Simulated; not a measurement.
Structure relaxation of In₃B

All numbers below come from DFT r2SCAN, scalar-relativistic, plane waves, PAW. Cutoff 500 eV, Γ-centred k mesh, Gaussian smearing, no spin polarisation in the final step.

The start puts In₃B on the Cu3Au (L1_2) structure type (Pm-3m, No. 221), with B in place of Au, In in place of Cu, at a guessed volume.

```
CELL_PARAMETERS angstrom
4.26059 0.00000 0.00000
0.00000 4.26059 0.00000
0.00000 0.00000 4.26059
ATOMIC_POSITIONS crystal
In 0.00000 0.50000 0.50000
In 0.50000 0.00000 0.50000
In 0.50000 0.50000 0.00000
B 0.00000 0.00000 0.00000
```

Cell and atoms relax at zero pressure; the relaxation can't lower the symmetry of the start. After a coarse first stage the cell is made exact in the group found at 0.06 Å.

The zero of energy is the elements' standard structures at the same level; no fitted shifts are applied.

Q: What does it relax into?

A: It keeps Pm-3m (No. 221). The result has the Cu3Au (L1_2) structure. Conventional cell: a = 4.398 Å. In has 4 B at 3.11 Å and 8 In at 3.11 Å; B has 12 In at 3.11 Å.

```
In B
1.0
     4.39808    0.00000    0.00000
     0.00000    4.39808    0.00000
     0.00000    0.00000    4.39808
In B
3 1
Direct
  0.00000 0.50000 0.50000
  0.50000 0.00000 0.50000
  0.50000 0.50000 0.00000
  0.00000 0.00000 0.00000
```

Q: What are its volume, energy, density and gap?

A: The volume per atom is 21.27 Å³ and the density is 6.93 g/cm³. The energy over the elements is 0.89 eV/atom and the gap on the 10×10×10 mesh is 0 eV (a metal).

The final run used a 10×10×10 mesh on its 4-atom cell and 0.10 eV smearing. The k mesh leaves about 4 meV/atom of noise in metals. A structure relaxed within its symmetry needn't be a true minimum. The steps took roughly 120 core-seconds in all.